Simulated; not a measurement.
# Polymorphs of Ni2Cl

Level of theory: DFT PBE, scalar-relativistic, plane waves, PAW. All cells share a 420 eV cutoff and Γ-centred k meshes spaced at most about 0.3 Å⁻¹ (about 0.25 or finer for metals, 2π included). Spin is collinear.

The zero of energy is the elements' standard structures at the same level (Cl₂ as a molecule); no fitted shifts are applied.

Temperature and zero-point effects are left out. Only the structures computed here compete, so a lower one can exist. No dispersion correction is applied, so the spacing and binding between layers, chains or molecules are poorly described (P4/nmm), and this can change margins and order among such cells. No Hubbard U is applied to the 3d shell of Ni. The magnetic state reached may not be the lowest.

Invented guesses were relaxed alike, and ends that match in structure, energy and magnetic state were merged. ΔE counts from the first row. Coordination counts Cl atoms around Ni (those within 1.25 times the shortest such distance or 1.15 times the sum of covalent radii; the shortest distance is added where it is long for a bond; a slash parts the counts of unlike sites). The ends were matched against large subsets of the Crystallography Open Database and the Materials Project, so a missing match doesn't prove that a structure is unreported.

```
#         reached from                  type and space group  atoms  Å³/atom       coordination  ΔE (meV/atom)  gap on mesh (eV)           moments  in databases
1  Cu2Sb type (P4/nmm)                      P4/nmm (No. 129)      6     17.6  Ni 4/4 from 3.4 Å              0              0.00  parallel, 0.9 μB      no match
2   CoCl2 type (P-3m1)  anti-cadmium iodide, P-3m1 (No. 164)      3     13.9               Ni 3             76              0.00  parallel, 0.5 μB      no match
3   Te2Mo type (P-6m2)                       P-6m2 (No. 187)      3     14.7               Ni 3            405              0.00  parallel, 0.9 μB      no match
4   Cu2Se type (F-43m)                       F-43m (No. 216)      3     15.2  Ni 4/6 from 2.8 Å            438              0.00  parallel, 0.7 μB      no match
5   TmNi2 type (Fd-3m)                       Fd-3m (No. 227)      6     14.6    Ni 6 from 2.9 Å            514              0.00  parallel, 0.8 μB      no match
6  LaCu2 type (P6/mmm)                      P6/mmm (No. 191)      3     14.3    Ni 6 from 2.8 Å            568              0.00  parallel, 0.7 μB      no match
```

The lowest: Space group P4/nmm (No. 129), tetragonal, a = 3.297 Å, c = 9.709 Å. Around Ni on a site of symmetry -4m2 lie 8 Ni at 2.33–2.43 Å, 4 Ni at 3.30 Å and 4 Cl at 3.38 Å; around Ni on a site of symmetry 4mm lie 4 Ni at 2.43 Å and 4 Cl at 2.61 Å; Cl has 4 Ni at 2.61 Å, 4 Cl at 3.30 Å and 4 Ni at 3.38 Å. Its energy over the elements is +0.17 eV/atom. The separate elements lie lower, so it is unstable against them. An observed structure of this formula, if there is one, may be missing.

```xyz
6
Lattice="3.2968 0.0000 0.0000 0.0000 3.2968 0.0000 0.0000 0.0000 9.7092" Properties=species:S:1:pos:R:3 pbc="T T T"
Ni    0.0000    0.0000    0.0000
Ni    1.6484    1.6484    0.0000
Ni    0.0000    1.6484    1.7855
Ni    1.6484    0.0000    7.9237
Cl    0.0000    1.6484    6.7602
Cl    1.6484    0.0000    2.9490
```

The second: Space group P-3m1 (No. 164), trigonal, a = 3.081 Å, c = 5.083 Å. Around Ni lie 3 Ni at 2.38 Å and 3 Cl at 2.50 Å; Cl is surrounded by 6 Ni at 2.50 Å. Counting Cl atoms around Ni, the first has Ni 4/4 from 3.4 Å and the second has Ni 3. Cells relaxed within their symmetry can be saddle points.

```
Ni Cl
1.0
     3.08061    0.00000    0.00000
    -1.54030    2.66788    0.00000
     0.00000    0.00000    5.08311
Ni Cl
2 1
Direct
  0.66667 0.33333 0.65504
  0.33333 0.66667 0.34496
  0.00000 0.00000 0.00000
```

Some types were kept out of the candidates beforehand, so the set may lack a known form.
